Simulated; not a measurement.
Theory: DFT PBE, scalar-relativistic, plane waves, PAW. All cells share a 420 eV cutoff and Γ-centred k meshes spaced about 0.3 Å⁻¹ or finer (0.25 for metals, 2π included). No spin polarisation.

Temperature and zero-point effects are left out.

Compare these two cells of Na2Li2ZrP2, each relaxed at this level.

A.

Space group I4/mmm (No. 139). a = 5.309 Å, b = 5.309 Å, c = 10.030 Å, α = 90.00°, β = 90.00°, γ = 90.00°
```json
{"atom": "Na", "site": "4e", "symmetry": "4mm", "x": "0.5000", "y": "0.5000", "z": "0.3660"}
{"atom": "Li", "site": "4d", "symmetry": "-4m2", "x": "0.0000", "y": "0.5000", "z": "0.2500"}
{"atom": "Zr", "site": "2b", "symmetry": "4/mmm", "x": "0.5000", "y": "0.5000", "z": "0.0000"}
{"atom": "P", "site": "4c", "symmetry": "mmm.", "x": "0.0000", "y": "0.5000", "z": "0.0000"}
```

B.

Space group R-3m:H (No. 166). a = 3.930 Å, b = 3.930 Å, c = 32.456 Å, α = 90.00°, β = 90.00°, γ = 120.00°
| atom | site | symmetry | x | y | z |
| --- | --- | --- | --- | --- | --- |
| Na | 6c | 3m | 0.3333 | 0.6667 | 0.7889 |
| Li | 6c | 3m | 0.6667 | 0.3333 | 0.9365 |
| Zr | 3a | -3m | 0.0000 | 0.0000 | 0.0000 |
| P | 6c | 3m | 0.0000 | 0.0000 | 0.7142 |

Task: Which would you expect to be lower, and how large is the difference?

Result: B is lower, by 289 meV/atom. A has space group I4/mmm (No. 139), 20.2 Å³/atom and no gap on its mesh; B has space group R-3m (No. 166), 20.7 Å³/atom and no gap. Counting Li, Na or Zr atoms around P (for each partner element, those within 1.25 times its shortest distance or 1.15 times the sum of covalent radii, where it is the nearest in units of that sum or under 1.3; a plus sign parts groups by distance over the sum of covalent radii), A has P 2+6 and B has P 6+3. In A, Na is surrounded by 1 Na at 2.69 Å, 4 Li at 2.90 Å, 4 P at 2.98 Å and 1 Zr at 3.67 Å; Li has 2 P at 2.51 Å and 4 Na at 2.90 Å; around Zr lie 4 P at 2.65 Å, 8 Li at 3.65 Å and 2 Na at 3.67 Å; P is surrounded by 2 Li at 2.51 Å, 2 Zr at 2.65 Å and 4 Na at 2.98 Å. In B, Na is surrounded by 3 Li at 2.96 Å and 3 P at 3.32 Å; Li is surrounded by 3 P at 2.33 Å, 3 Na at 2.96 Å and 3 Zr at 3.06 Å; around Zr lie 6 P at 2.74 Å and 6 Li at 3.06 Å; around P lie 3 Li at 2.33 Å, 3 Zr at 2.74 Å and 3 Na at 3.32 Å. Both come from trial cells of a structure search.

A magnetic state wasn't ruled out in cells without spin, among them I4/mmm. Trial moments fell under 0.15 μB along the way in I4/mmm and R-3m; another start might hold them. With atoms moved at random, B came back. A had no clear such test and can be a saddle point.

Wall-clock times with 7 atoms in the input, where recorded: PBE single point (2 runs), 13 to 25 s each; PBE cell relaxation (2 runs), 54 s to 4 min each. They ran on one thread of Intel Xeon Platinum 8375C (Ice Lake). Launch command: `dft run input.yaml --threads 1 --pin off --max-ram 2560MiB --backend cpu --events-out ev --progress --plain --runs-dir out`. Each time covers all that its run computed. The hosts were shared with other jobs. The program was a development build.
